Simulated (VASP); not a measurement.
## TaS2: single point with PBEsol

Slab: TaS2, a slab with vacuum.

```
CELL_PARAMETERS angstrom
3.23560 0.00000 0.00000
-1.61780 2.80211 0.00000
0.00000 0.00000 24.52000
ATOMIC_POSITIONS crystal
S 0.66667 0.33333 0.31577
S 0.66667 0.33333 0.44433
Ta 0.33333 0.66667 0.38036
```

The cell was built by a generator and needn't be a form met in nature.

```
Program             : VASP 6.6.1
Task                : single point
Functional          : PBEsol
Potentials or basis : VASP PAW PBE potentials, release 64 (S, Ta_pv)
Cutoff              : 520 eV
k mesh              : 12 × 12 × 1
Occupations         : gaussian, width 0.04 eV
Spin                : no spin polarisation
```

* Largest force: 0.192 eV/Å
* Band gap on the k mesh: none (metal or under the smearing width)

Forces on the atoms (eV/Å):
```
S    0.000  0.000  0.050
S    0.000  0.000  0.142
Ta   0.000  0.000 -0.192
```

Levels at points of the mesh, in eV from the Fermi level:
| k point | band 7 | band 8 | band 9 | band 10 | band 11 | band 12 | band 13 | band 14 | band 15 | band 16 |
| --- | --- | --- | --- | --- | --- | --- | --- | --- | --- | --- |
| (0.00, 0.00, 0.00) | -2.20 | -2.20 | -1.69 | -0.99 | -0.99 | 0.88 | 3.59 | 3.59 | 3.65 | 3.65 |
| (0.50, 0.00, 0.00) | -4.58 | -3.85 | -2.79 | -1.65 | -0.93 | -0.26 | 4.16 | 4.45 | 4.66 | 5.63 |

It took 120 s on 1 thread of Intel(R) Xeon(R) Platinum 8175M CPU @ 2.50GHz (Skylake/Cascade Lake) (shared host), peak memory 0.35 GiB.

Caveat: the PAW data sets were made with another functional, which shifts forces and pressure a little. The run has no spin-orbit coupling, so splittings on Ta are missing.
